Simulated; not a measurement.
# ZnSe (zincblende): gap against strain (xy shear, engineering strain (angle))

ZnSe (zincblende), relaxed with r2SCAN in a plane-wave code, then strained (xy shear, engineering strain (angle); angles, axes as in the cell below) with the atoms relaxed again within the symmetry that is left. The symmetry is F-43m (No. 216, cubic); conventional cell a = 5.665 Å, 22.72 Å³ an atom. Zn is surrounded by 4 Se at 2.45 Å; Se is surrounded by 4 Zn at 2.45 Å. No spin polarisation and no zero-point or thermal motion.

```yaml
crystal:
  lattice:
    - [0.00000, 2.83242, 2.83242]
    - [2.83242, 0.00000, 2.83242]
    - [2.83242, 2.83242, 0.00000]
  atoms:
    - { symbol: Zn, position: [0.00000, 0.00000, 0.00000] }
    - { symbol: Se, position: [0.25000, 0.25000, 0.25000] }
```

Gaps are the least over each mesh (PBE 8×8×8, r2SCAN 8×8×8, HSE06 6×6×6 when unstrained) and the special points, which keep their unstrained names; stress is the change from the unstrained cell, compression positive.

```tsv
strain (%)	gap, PBE (eV)	gap, r2SCAN (eV)	gap, HSE06 (eV)	edges, HSE06	xy stress, r2SCAN (GPa)	energy rise, r2SCAN (meV/atom)
0.0	1.294	1.869	2.422	Γ	0.00	0.0
+0.82	1.270	1.844	2.396	Γ	-0.34	0.2
+3.86	1.165	1.733	2.281	Γ	-1.61	4.4
```

Q: Estimate the row for a strain of +5.0 %.

A:
```tsv
strain (%)	gap, PBE (eV)	gap, r2SCAN (eV)	gap, HSE06 (eV)	edges, HSE06	xy stress, r2SCAN (GPa)	energy rise, r2SCAN (meV/atom)
+5.0	1.120	1.684	2.231	Γ	-2.08	7.4
```

The runs are scalar-relativistic, without spin-orbit coupling.

The meshes of the hybrids are coarse, so their gaps aren't converged to the digits shown.

Wall times with 2 atoms in the input: PBE single point (4 runs), 2.2 to 5.4 s each; r2SCAN single point (4 runs), 4.7 to 14 s each; HSE06 single point (4 runs), 50 s to 2.1 min each. They ran on 4 threads of Intel Xeon at 2.5 GHz (Skylake/Cascade Lake), where recorded. The times give a sense of scale, and aren't a controlled comparison. Some hosts were shared, and the program was a development build.
